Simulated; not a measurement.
Runs of the program on CuO. The structure is tetragonal, space group P4/nmm (No. 129). Conventional cell: a = 3.175 Å, b = 3.175 Å, c = 4.650 Å, α = 90.00°, β = 90.00°, γ = 90.00°. Cu (site symmetry -4m2) is surrounded by 4 O at 2.02 Å and 4 Cu at 2.25 Å. O (site symmetry 4mm) has 4 Cu at 2.02 Å as nearest neighbours. The cell was built by a generator and needn't be a form met in nature.

```csv
task,level,U,cell,cutoff (eV),points for each segment of the path,hubbard projectors,double counting,gap on the mesh (eV),pressure (GPa),largest force (eV/Å)
band structure,r2SCAN+U,Cu d U = 5.3 eV,as given,500,14,ortho-atomic (the default),fll (the default),none,12.6,(a)
density of states,LDA,-,as given,420,-,-,-,none,(b),1.70
relaxation of cell and atoms,r2SCAN,-,relaxed,500,-,-,-,none,0.0,-
band structure,RPBE,-,as given,420,14,-,-,none,21.5,0.68
```

Alike in all rows: potentials or basis built-in PAW; no spin polarisation; k mesh 8 × 8 × 6; smearing fermi-dirac 0.05 eV.

**Question.** Fill in the values left out.

**Answer.** (a) 0.81; (b) 3.9.

Caveats: the run has no spin polarisation; the PAW data sets come from PBE, with cores solved anew for the run's functional, which leaves a small shift of forces and pressure; semilocal functionals often make such compounds metallic where correlation or magnetic order opens a gap, which also shifts bond lengths (some runs); U without spin polarisation on a metal has little footing (some runs); forces of over 1 eV/Å show positions far from the minimum, so gaps and moduli don't describe the material at rest (some runs); the plane-wave basis is chosen anew once the cell has moved, so the energies of steps on either side of that aren't comparable (some runs); so large a pressure means that the cell lies far from this level's equilibrium, or that cutoff or potentials fall short (some runs).

A gap of «none» marks a metal or a gap under the smearing width.

Runs at the PBE level aren't shown here.

Run times: 4 timed runs behind this (inputs of 4 atoms) took 4.9 to 91 s of wall time each, on 2 threads of Arm Neoverse V2. For example: RPBE band structure, 5 s; r2SCAN+U band structure, 13 s; r2SCAN cell relaxation, 91 s. Launch command: `dft run input.yaml --threads 2 --pin off --max-ram 5632MiB --backend cpu --events-out ev --progress --plain --runs-dir out`. This isn't a like-for-like benchmark. The hosts were shared, and the program was a development build.
